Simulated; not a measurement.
Level of theory: DFT PBE, scalar-relativistic, plane waves, PAW. All cells share a 420 eV cutoff and Γ-centred k meshes spaced at most about 0.3 Å⁻¹ (about 0.25 or finer for metals, 2π included). Spin is collinear in cells that carry moments; the others ran without spin or lost their moments.

Temperature and zero-point effects are left out.

Compare these two cells of AlV3N4, each relaxed at this level.

A. (parallel moments up to 0.3 μB)

```xyz
8
Lattice="4.1180 0.0000 0.0000 0.0000 4.1180 0.0000 0.0000 0.0000 4.1180" Properties=species:S:1:pos:R:3 pbc="T T T"
Al    2.0590    2.0590    2.0590
V     2.0590    0.0000    0.0000
V     0.0000    0.0000    2.0590
V     0.0000    2.0590    0.0000
N     0.0000    2.0590    2.0590
N     2.0590    2.0590    0.0000
N     0.0000    0.0000    0.0000
N     2.0590    0.0000    2.0590
```

B. (no moments)

```xyz
8
Lattice="4.4270 0.0000 0.0000 0.0000 4.4270 0.0000 0.0000 0.0000 4.4270" Properties=species:S:1:pos:R:3 pbc="T T T"
Al    2.2135    2.2135    2.2135
V     2.2135    0.0000    0.0000
V     0.0000    0.0000    2.2135
V     0.0000    2.2135    0.0000
N     3.3076    1.1194    3.3076
N     3.3076    3.3076    1.1194
N     1.1194    1.1194    1.1194
N     1.1194    3.3076    3.3076
```

**Question.** Which would you expect to be lower, and how large is the difference?

**Answer.** A is lower, by 82 meV/atom. A has Al and V ordered on rock salt sites, space group Pm-3m (No. 221), 8.7 Å³/atom and no gap on its mesh; B has Al and V ordered on zinc blende sites, space group P-43m (No. 215), 10.8 Å³/atom and no gap. Counting N atoms around Al and V (those within 1.25 times the shortest such distance or 1.15 times the sum of covalent radii), A has Al 6, V 6 and B has Al 4, V 4. Their magnetic states differ too, which can make part of the margin. The denser one is the lower, and pressure would at first widen the difference. In A, Al has 6 N at 2.06 Å and 12 V at 2.91 Å; around V lie 6 N at 2.06 Å, 4 Al at 2.91 Å and 8 V at 2.91 Å; N on a site of symmetry 4/mmm has 2 Al at 2.06 Å and 4 V at 2.06 Å; 1 more site not described. In B, around Al lie 4 N at 1.89 Å; V has 4 N at 1.92 Å; around N lie 1 Al at 1.89 Å and 3 V at 1.92 Å. Both come from invented guesses. The lowest form computed isn't among them: it has Al and V ordered on rock salt sites, space group P4/mmm (No. 123), 8.7 Å³/atom and lies 83 meV/atom below the best shown.

Another magnetic order may lie lower. Cells relaxed within their symmetry can be saddle points. Some types were kept out of the candidates beforehand, so the set may lack a known form.
